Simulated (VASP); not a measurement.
# Driving VASP from ASE on PbO (Litharge)

Do ASE scripts that read PbO (Litharge) from different structure formats give one answer, and do several routes find one equilibrium volume? All runs use PBE. Left out of this account: 1 further run (fields: a reference on another mesh). The start is a cell from a database of measured crystal structures.

Main program and level: VASP 6.6.1; PBE; plane waves and PAW (Pb_d, O).

### 1. Starting point

The structure is tetragonal, space group P4/nmm (No. 129). The conventional cell has a = 3.978 Å, b = 3.978 Å, c = 5.026 Å, α = 90.00°, β = 90.00°, γ = 90.00°. Nearest to Pb lie 4 O at 2.31 Å. O has 4 Pb at 2.31 Å nearest. Farther neighbours and most contacts between anions are not listed.

Structure file:

```
Pb O
1.0
     3.97769    0.00000    0.00000
     0.00000    3.97769    0.00000
     0.00000    0.00000    5.02590
Pb O
2 2
Direct
  0.00000 0.50000 0.76550
  0.50000 0.00000 0.23450
  0.50000 0.50000 0.00000
  0.00000 0.00000 0.00000
```

### 2. Self-consistent run (PBE, through ASE)

A single point through ASE, with the structure typed into the script.

File run.py:

```python
import numpy as np
from ase.calculators.vasp import Vasp
from ase import Atoms
from ase.dft.bandgap import bandgap

atoms = Atoms(['Pb', 'Pb', 'O', 'O'],
              cell=[[3.97768778, 0.0, 0.0], [0.0, 3.97768778, 0.0], [0.0, 0.0, 5.0259]],
              scaled_positions=[[0.0, 0.5, 0.7655], [0.5, 0.0, 0.2345], [0.5, 0.5, 0.0], [0.0, 0.0, 0.0]],
              pbc=True)

calc = Vasp(
    xc='pbe',
    pp='PBE',
    prec='Accurate',
    encut=520,
    ediff=1e-06,
    nelm=100,
    ismear=-1,
    sigma=0.05,
    lreal=False,
    algo='Normal',
    nbands=26,
    lorbit=11,
    lwave=False,
    lcharg=False,
    kpar=4,
    isif=2,
    pp_version='64',
    setups={'Pb': '_d', 'O': ''},
    kpts=(6, 6, 5),
    gamma=True,
    txt='vasp.out',
)
atoms.calc = calc

print("energy (eV):", round(atoms.get_potential_energy(), 6))
print("Fermi level (eV):", round(calc.get_fermi_level(), 4))
print("forces (eV/A):")
print(np.round(atoms.get_forces(), 4))
print("stress (GPa, Voigt, tension positive):", np.round(atoms.get_stress() * 160.21766, 3))
gap, p1, p2 = bandgap(calc, direct=False)
print("gap on the mesh (eV):", round(gap, 4))
```

Potentials, in the order of the species: Pb_d and O (PBE family, release 64).

On the command line:

```console
> export ASE_VASP_COMMAND="mpirun -np 4 vasp_std"
> python run.py
```

Log:

```text
energy (eV): -21.413214
Fermi level (eV): 5.8013
forces (eV/A):
[[-0.     -0.     -0.5137]
 [ 0.      0.      0.5137]
 [ 0.     -0.      0.    ]
 [ 0.      0.      0.    ]]
stress (GPa, Voigt, tension positive): [-5.201 -5.201 -4.297 -0.    -0.    -0.   ]
gap on the mesh (eV): 1.2733
```

Wall time 12 s (4 MPI ranks of Intel Xeon Platinum 8559C (Emerald Rapids), shared host); peak memory 0.84 GiB.

The logs omit lines about the potential files and the build; timing stands in the text.

The INCAR that ASE wrote:

```
ENCUT = 520.000000
SIGMA = 0.050000
EDIFF = 1.00e-06
ALGO = Normal
GGA = PE
PREC = Accurate
ISIF = 2
ISMEAR = -1
KPAR = 4
LORBIT = 11
NBANDS = 26
NELM = 100
LCHARG = .FALSE.
LWAVE = .FALSE.
LREAL = .FALSE.
```

ASE turned this into the KPOINTS:

```
KPOINTS created by Atomic Simulation Environment
0
Gamma
6 6 5
0 0 0
```

vasp.out:

```text
[banner, memory and clock lines left out]
running    4 mpi-ranks, on    1 nodes
 distrk:  each k-point on    1 cores,    4 groups
 distr:  one band on    1 cores,    1 groups

 POSCAR found type information on POSCAR PbO
 POSCAR found :  2 types and       4 ions
 LDA part: xc-table for (Slater+PW92), standard interpolation
 POSCAR, INCAR and KPOINTS ok, starting setup
 FFT: planning ... GRIDC
 FFT: planning ... GRID_SOFT
 FFT: planning ... GRID
 WAVECAR not read
 entering main loop
       N       E                     dE             d eps       ncg     rms          rms(c)
DAV:   1     0.463976965039E+03    0.46398E+03   -0.19912E+04  1560   0.183E+03
DAV:   2     0.373371589015E+02   -0.42664E+03   -0.41355E+03  1618   0.471E+02
DAV:   3    -0.232023306273E+02   -0.60539E+02   -0.58843E+02  1996   0.189E+02
DAV:   4    -0.259595476887E+02   -0.27572E+01   -0.27454E+01  1800   0.429E+01
DAV:   5    -0.260411645705E+02   -0.81617E-01   -0.81535E-01  1886   0.789E+00    0.124E+01
DAV:   6    -0.215723970755E+02    0.44688E+01   -0.26126E+01  2324   0.426E+01    0.524E+00
DAV:   7    -0.214391610596E+02    0.13324E+00   -0.28834E+00  1922   0.127E+01    0.251E+00
DAV:   8    -0.214293336974E+02    0.98274E-02   -0.59342E-01  2068   0.544E+00    0.970E-01
DAV:   9    -0.214116990609E+02    0.17635E-01   -0.90971E-02  2426   0.268E+00    0.253E-01
DAV:  10    -0.214135156495E+02   -0.18166E-02   -0.13996E-02  1914   0.833E-01    0.110E-01
DAV:  11    -0.214132455188E+02    0.27013E-03   -0.29002E-03  2552   0.460E-01    0.610E-02
DAV:  12    -0.214132320780E+02    0.13441E-04   -0.28619E-04  1974   0.149E-01    0.419E-02
DAV:  13    -0.214132167799E+02    0.15298E-04   -0.14205E-04  2560   0.931E-02    0.922E-03
DAV:  14    -0.214132152713E+02    0.15086E-05   -0.26180E-05  2358   0.553E-02    0.598E-03
DAV:  15    -0.214132141088E+02    0.11625E-05   -0.54833E-06  1690   0.264E-02    0.127E-03
DAV:  16    -0.214132142310E+02   -0.12219E-06   -0.45150E-07   826   0.617E-03
   1 F= -.21413214E+02 E0= -.21413214E+02  d E =-.144681E-06
```

Parts of OUTCAR (step 2):

```text
ion  position               nearest neighbor table
   1  0.000  0.500  0.766-   3 2.31   4 2.31   4 2.31   3 2.31   2 3.67   2 3.67   2 3.67   2 3.67
                             2 3.88   2 3.88   2 3.88   2 3.88
   2  0.500  0.000  0.234-   3 2.31   4 2.31   3 2.31   4 2.31   1 3.67   1 3.67   1 3.67   1 3.67
                             1 3.88   1 3.88   1 3.88   1 3.88
   3  0.500  0.500  0.000-   1 2.31   2 2.31   2 2.31   1 2.31
   4  0.000  0.000  0.000-   1 2.31   2 2.31   1 2.31   2 2.31

  LATTYP: Found a simple tetragonal cell.
 ALAT       =     3.9776877800
 C/A-ratio  =     1.2635230008

 Subroutine GETGRP returns: Found 16 space group operations
 (whereof  8 operations were pure point group operations)

The static configuration has the point symmetry D_2d.
 The point group associated with its full space group is D_4h.

 Found     30 irreducible k-points:

   k-points           NKPTS =     30   k-points in BZ     NKDIM =     30   number of bands    NBANDS=     26

   dimension x,y,z NGX =    30 NGY =   30 NGZ =   40
   dimension x,y,z NGXF=    60 NGYF=   60 NGZF=   80

   ENCUT  =  520.0 eV  38.22 Ry    6.18 a.u.   7.40  7.40  9.34*2*pi/ulx,y,z

   NELECT =      40.0000    total number of electrons

 k-points in reciprocal lattice and weights: KPOINTS created by Atomic Simulation Env
   0.00000000  0.00000000  0.00000000       0.006
   0.16666667  0.00000000  0.00000000       0.022
   0.33333333  0.00000000  0.00000000       0.022
   0.50000000  0.00000000  0.00000000       0.011
   0.16666667  0.16666667  0.00000000       0.022
   0.33333333  0.16666667  0.00000000       0.044
   0.50000000  0.16666667  0.00000000       0.022
   0.33333333  0.33333333  0.00000000       0.022
   0.50000000  0.33333333  0.00000000       0.022
[...]
0.50000000  0.33333333  0.40000000       0.044
   0.50000000  0.50000000  0.40000000       0.011

 average (electrostatic) potential at core
       1 -91.2195       2 -91.2195       3 -69.3652       4 -69.3652

 E-fermi :   5.8013

 k-point     1 :       0.0000    0.0000    0.0000
  band No.  band energies     occupation
    ...
     16       0.8296      2.00000
     17       3.4226      2.00000
     18       3.4409      2.00000
     19       3.4409      2.00000
     20       5.1420      2.00000
     21       7.5042      0.00000
     22      10.5778      0.00000
     23      10.8491      0.00000
     24      10.8491      0.00000
     25      11.7756      0.00000
    ...

 k-point     2 :       0.1667    0.0000    0.0000
  band No.  band energies     occupation
    ...
     16       0.9962      2.00000
     17       2.8949      2.00000
     18       3.2549      2.00000
     19       3.3695      2.00000
     20       5.1298      2.00000
     21       8.2025      0.00000
     22       9.3508      0.00000
     23      10.9760      0.00000
     24      10.9938      0.00000
     25      11.1482      0.00000
    ...

 k-point     3 :       0.3333    0.0000    0.0000
  band No.  band energies     occupation
    ...
     16       1.4557      2.00000
     17       2.4753      2.00000
     18       2.7563      2.00000
     19       3.0156      2.00000
     20       4.5597      2.00000
     21       8.4755      0.00000
     22       8.8563      0.00000
     23      10.7728      0.00000
     24      11.3947      0.00000
     25      11.7810      0.00000
    ...

  Total        2.5815961      2.5815961      2.1327170      0.0000000     -0.0000000      0.0000000
  in kB       52.0144068     52.0144068     42.9703195      0.0000000     -0.0000000      0.0000000
  external PRESSURE =      48.9997110 kB  Pullay stress =       0.0000000 kB

  energy-cutoff  :      520.00
  volume of cell :       79.52
      direct lattice vectors                 reciprocal lattice vectors
     3.977687780  0.000000000  0.000000000     0.251402336  0.000000000  0.000000000
     0.000000000  3.977687780  0.000000000     0.000000000  0.251402336  0.000000000
     0.000000000  0.000000000  5.025900000     0.000000000  0.000000000  0.198969339

 POSITION                                       TOTAL-FORCE (eV/Angst)
 -----------------------------------------------------------------------------------
      0.00000      1.98884      3.84733        -0.000000     -0.000000     -0.513711
      1.98884      0.00000      1.17857         0.000000      0.000000      0.513711
      1.98884      1.98884      0.00000         0.000000     -0.000000      0.000000
      0.00000      0.00000      0.00000         0.000000      0.000000      0.000000
 -----------------------------------------------------------------------------------
    total drift:                                0.000000      0.000000     -0.000000

  FREE ENERGIE OF THE ION-ELECTRON SYSTEM (eV)
  ---------------------------------------------------
  free  energy   TOTEN  =       -21.4132142310 eV

  energy  without entropy=      -21.4132140863  energy(sigma->0) =      -21.41321416

 total charge
# of ion       s       p       d       tot
------------------------------------------
    1        1.375   0.632   9.881  11.888
    2        1.375   0.632   9.881  11.888
    3        1.579   3.400   0.000   4.979
    4        1.579   3.400   0.000   4.979
--------------------------------------------------
tot          5.908   8.064  19.762  33.734

[... 3 further parts left out ...]
```

The gap is read on the k-mesh alone, so it is an upper bound where the band edges lie off the mesh. At this level the cell is under a pressure of 4.9 GPa, so at these settings it is away from equilibrium.

This step gave:

| Quantity | Value |
| --- | --- |
| electronic steps | 16 |
| electrons | 40 |
| bands | 26 |
| irreducible k points | 30 |
| symmetry operations | 16 |
| free energy (TOTEN) | -21.41 eV |
| Fermi energy | 5.801 eV |
| pressure | 4.900 GPa |
| metallic | no |
| valence top at k | 0, 0, 0 |
| conduction bottom at k | 0.5, 0.5, 0 |
| least direct gap at k | 0, 0, 0.2 |
| gap on the k-mesh | 1.273 eV |
| least direct gap on the k-mesh | 2.319 eV |

Force by atom:

```
atom  x (eV/Å)  y (eV/Å)  z (eV/Å)   size
 Pb1     0.000     0.000    -0.514  0.514
 Pb2     0.000     0.000     0.514  0.514
  O3     0.000     0.000     0.000  0.000
  O4     0.000     0.000     0.000  0.000
```

The pressure is 4.90 GPa and the largest force 0.514 eV/Å, so the cell is not at a minimum at these settings.

### 3. Total energy, forces and stress (PBE, through ASE)

The single point through ASE, with the structure read from a CIF with its space group. The mesh changes to 5×5×4, so this is no clean test of the format.

Changes to run.py since step 2:

```diff
@@ -2,9 +2,6 @@
 from ase.calculators.vasp import Vasp
-from ase import Atoms
+from ase.io import read
 from ase.dft.bandgap import bandgap
 
-atoms = Atoms(['Pb', 'Pb', 'O', 'O'],
-              cell=[[3.97768778, 0.0, 0.0], [0.0, 3.97768778, 0.0], [0.0, 0.0, 5.0259]],
-              scaled_positions=[[0.0, 0.5, 0.7655], [0.5, 0.0, 0.2345], [0.5, 0.5, 0.0], [0.0, 0.0, 0.0]],
-              pbc=True)
+atoms = read('PbO.cif')
 
@@ -29,3 +26,3 @@
     setups={'Pb': '_d', 'O': ''},
-    kpts=(6, 6, 5),
+    kpts=(5, 5, 4),
     gamma=True,
```

File PbO.cif:

```cif
data_PbO
_cell_length_a 3.97768778
_cell_length_b 3.97768778
_cell_length_c 5.02590000
_cell_angle_alpha 90.00000000
_cell_angle_beta 90.00000000
_cell_angle_gamma 90.00000000
_space_group_name_H-M_alt 'P4/nmm'
_space_group_name_Hall 'P 4ab 2ab -1ab'
_space_group_IT_number 129
loop_
_space_group_symop_operation_xyz
'x,y,z'
'-y+1/2,x+1/2,z'
'-x,-y,z'
'y+1/2,-x+1/2,z'
'x+1/2,-y+1/2,-z'
'-y,-x,-z'
'-x+1/2,y+1/2,-z'
'y,x,-z'
'-x+1/2,-y+1/2,-z'
'y,-x,-z'
'x+1/2,y+1/2,-z'
'-y,x,-z'
'-x,y,z'
'y+1/2,x+1/2,z'
'x,-y,z'
'-y+1/2,-x+1/2,z'
loop_
_atom_site_label
_atom_site_type_symbol
_atom_site_symmetry_multiplicity
_atom_site_Wyckoff_symbol
_atom_site_fract_x
_atom_site_fract_y
_atom_site_fract_z
_atom_site_occupancy
Pb1 Pb 2 c 0.0000000000 0.5000000000 0.7655000000 1
O1 O 2 a 0.5000000000 0.5000000000 0.0000000000 1
```

Log:

```text
energy (eV): -21.413052
Fermi level (eV): 5.9931
forces (eV/A):
[[ 0.     -0.     -0.5141]
 [-0.      0.      0.5141]
 [-0.      0.      0.    ]
 [ 0.     -0.      0.    ]]
stress (GPa, Voigt, tension positive): [-5.198 -5.198 -4.303  0.    -0.    -0.   ]
gap on the mesh (eV): 1.7303
```

Wall time 9 s (4 MPI ranks); peak memory 0.76 GiB.

ASE turned this into the INCAR:

```
ENCUT = 520.000000
SIGMA = 0.050000
EDIFF = 1.00e-06
ALGO = Normal
GGA = PE
PREC = Accurate
ISIF = 2
ISMEAR = -1
KPAR = 4
LORBIT = 11
NBANDS = 26
NELM = 100
LCHARG = .FALSE.
LWAVE = .FALSE.
LREAL = .FALSE.
```

ASE turned this into the KPOINTS:

```
KPOINTS created by Atomic Simulation Environment
0
Gamma
5 5 4
0 0 0
```

VASP's own log, vasp.out:

```text
[... set-up lines as in an earlier step ...]
 entering main loop
       N       E                     dE             d eps       ncg     rms          rms(c)
DAV:   1     0.467772989742E+03    0.46777E+03   -0.20073E+04   936   0.184E+03
DAV:   2     0.379059231104E+02   -0.42987E+03   -0.41762E+03   970   0.471E+02
DAV:   3    -0.233549572512E+02   -0.61261E+02   -0.58912E+02  1222   0.191E+02
DAV:   4    -0.259744741742E+02   -0.26195E+01   -0.26064E+01  1132   0.410E+01
DAV:   5    -0.260418148414E+02   -0.67341E-01   -0.67287E-01  1104   0.692E+00    0.124E+01
DAV:   6    -0.215749296610E+02    0.44669E+01   -0.26571E+01  1408   0.426E+01    0.524E+00
DAV:   7    -0.214387942715E+02    0.13614E+00   -0.29245E+00  1172   0.127E+01    0.251E+00
DAV:   8    -0.214295012720E+02    0.92930E-02   -0.59958E-01  1214   0.544E+00    0.983E-01
DAV:   9    -0.214115584657E+02    0.17943E-01   -0.94165E-02  1460   0.267E+00    0.257E-01
DAV:  10    -0.214133171140E+02   -0.17586E-02   -0.14067E-02  1138   0.809E-01    0.105E-01
DAV:  11    -0.214130897443E+02    0.22737E-03   -0.28851E-03  1554   0.443E-01    0.633E-02
DAV:  12    -0.214130680119E+02    0.21732E-04   -0.26197E-04  1162   0.149E-01    0.406E-02
DAV:  13    -0.214130549114E+02    0.13100E-04   -0.15026E-04  1514   0.936E-02    0.110E-02
DAV:  14    -0.214130525092E+02    0.24022E-05   -0.27975E-05  1394   0.570E-02    0.464E-03
DAV:  15    -0.214130517650E+02    0.74418E-06   -0.47671E-06  1002   0.247E-02
   1 F= -.21413052E+02 E0= -.21413052E+02  d E =-.360465E-08
```

OUTCAR, selected parts (step 3):

```text
 Found     18 irreducible k-points:

   k-points           NKPTS =     18   k-points in BZ     NKDIM =     18   number of bands    NBANDS=     26

   NELECT =      40.0000    total number of electrons

 E-fermi :   5.9931

 k-point     1 :       0.0000    0.0000    0.0000
  band No.  band energies     occupation
    ...
     16       0.8296      2.00000
     17       3.4229      2.00000
     18       3.4410      2.00000
     19       3.4410      2.00000
     20       5.1422      2.00000
     21       7.5042      0.00000
     22      10.5778      0.00000
     23      10.8491      0.00000
     24      10.8491      0.00000
     25      11.7757      0.00000
    ...

 k-point     2 :       0.2000    0.0000    0.0000
  band No.  band energies     occupation
    ...
     16       1.0674      2.00000
     17       2.7775      2.00000
     18       3.1763      2.00000
     19       3.2996      2.00000
     20       5.0847      2.00000
     21       8.4197      0.00000
     22       9.0793      0.00000
     23      10.7978      0.00000
     24      11.0560      0.00000
     25      11.2746      0.00000
    ...

  Total        2.5798645      2.5798645      2.1357298      0.0000000      0.0000000      0.0000000
  in kB       51.9795181     51.9795181     43.0310221      0.0000000      0.0000000      0.0000000
  external PRESSURE =      48.9966861 kB  Pullay stress =       0.0000000 kB

 POSITION                                       TOTAL-FORCE (eV/Angst)
 -----------------------------------------------------------------------------------
      0.00000      1.98884      3.84733         0.000000     -0.000000     -0.514058
      1.98884      0.00000      1.17857        -0.000000      0.000000      0.514058
      1.98884      1.98884      0.00000        -0.000000      0.000000      0.000000
      0.00000      0.00000      0.00000         0.000000     -0.000000      0.000000
 -----------------------------------------------------------------------------------
    total drift:                                0.000000      0.000000     -0.000000

  FREE ENERGIE OF THE ION-ELECTRON SYSTEM (eV)
  ---------------------------------------------------
  free  energy   TOTEN  =       -21.4130517650 eV

  energy  without entropy=      -21.4130517614  energy(sigma->0) =      -21.41305176

[... 8 parts as in an earlier step ...]

[... 6 further parts left out ...]
```

A gap read on the k-mesh alone can miss the band edges.

This step gave:

| Property | Result |
| --- | --- |
| electronic steps | 15 |
| irreducible k points | 18 |
| Fermi energy | 5.993 eV |
| conduction bottom at k | 0.4, 0.4, 0 |
| least direct gap at k | 0, 0, 0 |
| gap on the k-mesh | 1.730 eV |
| least direct gap on the k-mesh | 2.362 eV |

Force by atom:

```
atom  x (eV/Å)  y (eV/Å)  z (eV/Å)   size
 Pb1     0.000     0.000    -0.514  0.514
 Pb2     0.000     0.000     0.514  0.514
  O3     0.000     0.000     0.000  0.000
  O4     0.000     0.000     0.000  0.000
```

The energy lies +0.04 meV an atom from the first script, on another mesh.

[end of part 1 of 3]

[Lines on the potential files, build, host, timing and source positions are cut from VASP's logs without a mark.]

[Logs are printed without paths, hosts, clocks, repeated set-up lines and the standing remarks that a program may print on its own settings, such as how far it seeks lower states.]

[Hosts, paths, dates, database ids (printed as entryN), source tags and the programs' standing remarks are cut or masked in the printed files.]

[A measured line is paired with the nearest computed mode of its activity, which favours agreement.]

[In band tables of VASP the shares of atoms and orbitals are scaled to a sum of 1 inside the atoms' spheres.]
